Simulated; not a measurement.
**Structure optimisation: calcium, A15**

Theory: DFT, RPBE, plane waves (420 eV) with PAW, scalar-relativistic. (PAW data from PBE, frozen cores regenerated.)

k-point mesh 4×4×4, Fermi-Dirac smearing 0.1 eV, no spin polarisation. Cell and atoms relax.

Starting structure:

```yaml
crystal:
  lattice:
    - [7.0409427952, 0.0, 0.0]
    - [0.0, 7.0409427952, 0.0]
    - [0.0, 0.0, 7.0409427952]
  atoms:
    - { symbol: Ca, position: [0.0, 0.0, 0.0] }
    - { symbol: Ca, position: [0.5, 0.5, 0.5] }
    - { symbol: Ca, position: [0.25, 0.0, 0.5] }
    - { symbol: Ca, position: [0.75, 0.0, 0.5] }
    - { symbol: Ca, position: [0.5, 0.25, 0.0] }
    - { symbol: Ca, position: [0.5, 0.75, 0.0] }
    - { symbol: Ca, position: [0.0, 0.5, 0.25] }
    - { symbol: Ca, position: [0.0, 0.5, 0.75] }
hamiltonian:
  xc: rpbe
  pseudopotentials:
    kind: paw
    paw:
      Ca: "pseudopotentials/Ca.paw"
basis:
  ecutwfc: 420
  fft_grid_basis: typed
kpoints:
  mp_grid: { grid: [4, 4, 4], shift: [0, 0, 0] }
magnetization:
  spin_polarized: false
scf:
  occupations: { method: fermi_dirac, width: 0.1 }
relax:
  max_steps: 60
  f_tol: 0.01
  cell: {}
```

What cell does the relaxation end in?

Pm-3n with a = 7.106 Å; 44.86 Å³ per atom against 43.63 at the start (2.8 %).

How much energy does the relaxation gain?

1.7 meV per atom.

Cost: the RPBE relaxation behind this (8 atoms in its input) took 7 s of wall time on 4 threads of Intel Xeon Platinum 8559C (Emerald Rapids), with a peak memory of 0.82 GiB. Launch command: `dft run input.yaml --threads 4 --pin off --max-ram 8192MiB --backend cpu --events-out ev --progress --plain --runs-dir out`. The host was shared with other jobs. The program was a development build.
